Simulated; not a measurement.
# Calculated Ti-49 nuclear quadrupole resonance for TiSe₂O₆ at a changed volume

Cell: an entry of the Crystallography Open Database (COD), relaxed with PBE at fixed cell and then changed (volume scaled by 1.03).

```cif
data_TiSe2O6
_symmetry_space_group_name_H-M 'P2_1/c'
_symmetry_Int_Tables_number 14
_cell_length_a 4.7879
_cell_length_b 8.3371
_cell_length_c 6.8216
_cell_angle_alpha 90.000
_cell_angle_beta 110.570
_cell_angle_gamma 90.000
loop_
_atom_site_label
_atom_site_type_symbol
_atom_site_symmetry_multiplicity
_atom_site_Wyckoff_symbol
_atom_site_fract_x
_atom_site_fract_y
_atom_site_fract_z
Ti Ti 2 b 0.5000 0.0000 0.0000
Se Se 4 e 0.1305 0.1372 0.3282
O7 O 4 e 0.5961 0.5451 0.2420
O11 O 4 e 0.1677 0.6562 0.4066
O15 O 4 e 0.2376 0.3374 0.3332
```

One atom of each set is listed.

The numbers come from a DFT calculation (PBE, plane waves and PAW, scalar-relativistic, 420 eV cutoff, Γ-centred 5×3×4 k-points, Fermi–Dirac smearing 0.02 eV).

Ti-49: I = 7/2, Q = 247.0 mb (year-2017 value). Static lattice, zero field.

Problem. Predict the zero-field Ti-49 lines of each site.

Solution. For I = 7/2 and η = 0 the lines are |C_Q|/14 times 1, 2 and 3; η shifts the lowest up most. At large η the states mix, and weaker lines appear at sums of the main ones; lines under 5 % of the strongest are left out.

```
site  atoms  V_zz (10²¹ V/m²)  C_Q (MHz)     η  line frequencies (MHz)
  Ti      2              2.51       15.0  0.58  1.95, 1.95, 3.09, 3.90
```

Problem. And for ⁴⁷Ti (I = 5/2, Q = 302.0 mb) on Ti?

Solution. C_Q scales with Q to 18.3 MHz, with lines at 3.61, 5.19 MHz.

The atoms aren't relaxed in the changed cell (largest force 0.7 eV/Å).

Time and hardware: a run of the calculation behind this (18 atoms in its input) took 46 s (wall time) on one thread of Arm Neoverse V2, with a peak memory of 0.8 GiB. Launch command: `dft run input.yaml --threads 1 --pin off --max-ram 3072MiB --backend cpu --events-out ev --progress --plain --runs-dir out`. The host was shared, so the time is rough. The program was a development build.
